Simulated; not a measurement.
This guess for Ga2PN is about to be relaxed.

```
CELL_PARAMETERS angstrom
-2.52500 2.52500 5.05000
2.52500 -2.52500 5.05000
2.52500 2.52500 -5.05000
ATOMIC_POSITIONS crystal
Ga 0.55900 0.62500 0.43400
Ga 0.19100 0.12500 0.56600
Ga 0.87500 0.44100 0.06600
Ga 0.37500 0.80900 0.93400
P 0.00000 0.00000 0.00000
P 0.75000 0.25000 0.50000
N 0.50000 0.50000 0.00000
N 0.25000 0.75000 0.50000
```

Method: DFT PBE, scalar-relativistic, plane waves, PAW. Cutoff 420 eV, Gaussian smearing, Γ-centred meshes. Cell and atoms relax first on a coarse mesh, the cell is then made exact in the group found at 0.06 to 0.08 Å, and last on a converged mesh; the steps can't lower the symmetry of their start. No spin polarisation.

A guess keeps its type if space group and coordination stay and the shape of the cell changes little (axis ratios within about 15 %, angles within 6°); the volume may change.

**Question.** Does this structure survive the relaxation?

**Answer.** It keeps its type. The symmetry stays I-42d (No. 122). The volume per atom shrinks by 2.1 %, from 16.1 to 15.8 Å³. The shortest distance goes from 2.01 Å (Ga–N) to 2.02 Å (Ga–N). The ratio c/a of the conventional cell changes by a factor of 0.98. Counting neighbours within 15 % of an atom's shortest distance, the start has Ga 2, N 4, P 4 and the end Ga 2, N 4, P 4.

Formation energies are uncorrected and refer to the elements' standard structures at the same level (N₂ as a molecule). The references include black phosphorus.

**Question.** At what energy does it end?

**Answer.** −0.300 eV/atom. It lies below the elements, which doesn't yet make it stable against other compounds or structures.

The last run used an 8×8×8 mesh for its 8-atom cell and Gaussian smearing of 0.02 eV. The reference form of P is held partly by dispersion forces, which this level lacks. A structure relaxed within its symmetry needn't be a true minimum.

Of two of the runs behind this (PBE cell relaxation; inputs of 8 atoms), the shorter needed 18 s of wall time and the longer 2.1 min, on one thread of Intel Xeon Platinum 8259CL (Skylake/Cascade Lake). Launch command: `dft run input.yaml --threads 1 --pin off --max-ram 2560MiB --backend cpu --events-out ev --progress --plain --runs-dir out`. The hosts were shared, so the times are rough. The program was a development build.
